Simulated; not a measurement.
Level of theory: DFT PBE, scalar-relativistic, plane waves, PAW. All cells share a 420 eV cutoff and Γ-centred k meshes spaced at most about 0.3 Å⁻¹ (about 0.25 or finer for metals, 2π included). No spin polarisation.

These are static total energies at zero pressure.

Compare these two cells of SnPb₃Se₄, each relaxed at this level.

A.

```
Sn Pb Se
1.0
     4.38169    2.52977    3.58903
    -4.38169    2.52977    3.58903
     0.00000   -5.05954    3.58903
Sn Pb Se
1 3 4
Direct
  0.98518 0.98518 0.98518
  0.99702 0.49702 0.49702
  0.49702 0.49702 0.99702
  0.49702 0.99702 0.49702
  0.50254 0.50254 0.50254
  0.52101 0.00177 0.00177
  0.00177 0.00177 0.52101
  0.00177 0.52101 0.00177
```

B.

```
Sn Pb Se
1.0
     4.37100   -6.18153    0.00000
     4.37100    6.18153    0.00000
     0.00000    0.00000    4.37119
Sn Pb Se
1 3 4
Direct
  0.00000 0.00000 0.00000
  0.00000 0.50000 0.50000
  0.50000 0.00000 0.50000
  0.50000 0.50000 0.00000
  0.75271 0.24729 0.00000
  0.75531 0.75531 0.50000
  0.24469 0.24469 0.50000
  0.24729 0.75271 0.00000
```

**Question.** Which placement of the atoms is lower in energy, and by how much?

**Answer.** They are level within the accuracy (2 meV/atom apart, with A the lower in these runs). The two share one framework of sites and differ in which element sits where. A has Sn and Pb ordered on rock salt sites, space group R3m (No. 160), 29.8 Å³/atom and a gap of 0.13 eV on its mesh; B has Sn and Pb ordered on rock salt sites, space group Cmmm (No. 65), 29.5 Å³/atom and no gap. Counting Se atoms around Pb and Sn (those within 1.25 times the shortest such distance or 1.15 times the sum of covalent radii, 1.27 where that leaves under three; a plus sign parts nearer from farther groups; the shortest distance is added where it exceeds 1.18 times the sum of covalent radii), A has Sn 3+3, Pb 6 and B has Sn 6 from 3.1 Å, Pb 6. Origin: A, invented, then shaken at random and relaxed again; B, invented. Checks on A: no imaginary mode at Γ (other wave vectors untested).

For metals, differences of a few meV/atom aren't resolved. Spin–orbit coupling, which can matter for Pb, is left out. Kohn–Sham gaps at this level usually fall short of measured ones. The missing spin–orbit coupling can work the other way here. The zero gap of Cmmm may come from the functional, which often closes small gaps. Cells relaxed within their symmetry can be saddle points.
